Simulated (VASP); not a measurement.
A run of VASP 6.6.1:

INCAR

```
  ALGO = Fast
  EDIFF = 1E-6
  ENCUT = 520
  GGA = PE
  ISIF = 2
  ISMEAR = 0
  IVDW = 12
  LASPH = True
  LCHARG = False
  LREAL = False
  LWAVE = False
  NBANDS = 26
  NELM = 100
  PREC = Accurate
  SIGMA = 0.1
```

Contents of KPOINTS:

```
k-points
0
Gamma
  12 12 8
```

POSCAR

```
InAs
1.0
    4.4530675051      0.0000000000      0.0000000000
   -2.2265337525      3.8564695842      0.0000000000
    0.0000000000      0.0000000000      6.7950922195
In As
2 2
Direct
    0.0000000000      0.0000000000      0.7500000000
    0.0000000000      0.0000000000      0.2500000000
    0.6666666667      0.3333333333      0.7500000000
    0.3333333333      0.6666666667      0.2500000000
```

Potentials or basis: VASP PAW PBE potentials, release 64 (In_d, As).

Command:

```bash
$ cat potpaw_PBE.64/In_d/POTCAR potpaw_PBE.64/As/POTCAR > POTCAR
$ mpirun -np 1 vasp_std > vasp.out
```

Hardware: 1 thread of Intel(R) Xeon(R) Platinum 8488C (Sapphire Rapids), on a shared host.

Question: How long does it take, and how much memory?

Answer: Wall time 6.8 min on 1 thread of Intel(R) Xeon(R) Platinum 8488C (Sapphire Rapids) (shared host), peak memory 0.42 GiB. Counts: scf iterations 17, k points 95.
